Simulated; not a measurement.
**Energy, volume and coordination in ScAl3N4**

Computed with DFT PBE, scalar-relativistic, plane waves, PAW. Settings: cutoff 420 eV, Γ-centred meshes spaced at most about 0.3 Å⁻¹ (2π included), Gaussian smearing. No spin polarisation.

These are static total energies at zero pressure. Rows are sorted by volume; energies count from the lowest form computed. Coordination counts N atoms around Al and Sc (those within 1.25 times the shortest such distance or 1.15 times the sum of covalent radii).

| row | form | source | atoms | coordination | V (Å³/atom) | gap on mesh (eV) | ΔE (meV/atom) |
| --- | --- | --- | --- | --- | --- | --- | --- |
| 1 | I4/mmm | invented | 8 | Sc 6, Al 6 | 9.3 | 1.96 | 94 |
| 2 | P4/mmm | invented | 8 | Sc 6, Al 6 | 9.3 | 0.74 | ? |
| 3 | Pm-3m | invented | 8 | Sc 6, Al 6 | 9.4 | 2.11 | 134 |
| 4 | P-4m2 | invented | 8 | Sc 4, Al 4 | 11.6 | 2.62 | 0 |
| 5 | P-43m | invented | 8 | Sc 4, Al 4 | 11.6 | 3.26 | 19 |

The cell of row 2:

```cif
data_structure
_symmetry_space_group_name_H-M 'P 1'
_symmetry_Int_Tables_number 1
_cell_length_a 2.9951
_cell_length_b 2.9951
_cell_length_c 8.3286
_cell_angle_alpha 90.000
_cell_angle_beta 90.000
_cell_angle_gamma 90.000
_cell_volume 74.71
loop_
_atom_site_label
_atom_site_type_symbol
_atom_site_fract_x
_atom_site_fract_y
_atom_site_fract_z
_atom_site_occupancy
Sc1 Sc 0.00000 0.00000 0.50000 1
Al1 Al 0.00000 0.00000 0.00000 1
Al2 Al 0.50000 0.50000 0.76109 1
Al3 Al 0.50000 0.50000 0.23891 1
N1 N 0.00000 0.00000 0.76398 1
N2 N 0.50000 0.50000 0.50000 1
N3 N 0.00000 0.00000 0.23602 1
N4 N 0.50000 0.50000 0.00000 1
```

Question: Estimate the missing energy, and say where the row ranks.

Answer: 78 meV/atom, which puts it above row 5 and below row 1. Counting N atoms around Al and Sc, row 2 has Sc 6, Al 6 and the lowest form (row 4) has Sc 4, Al 4.

An observed structure of this formula, if there is one, may be missing.

Kohn–Sham gaps at this level usually fall short of measured ones. Cells relaxed within their symmetry can be saddle points. Some structure types and database cells were kept out of the candidates from the start, so a known form may be missing.
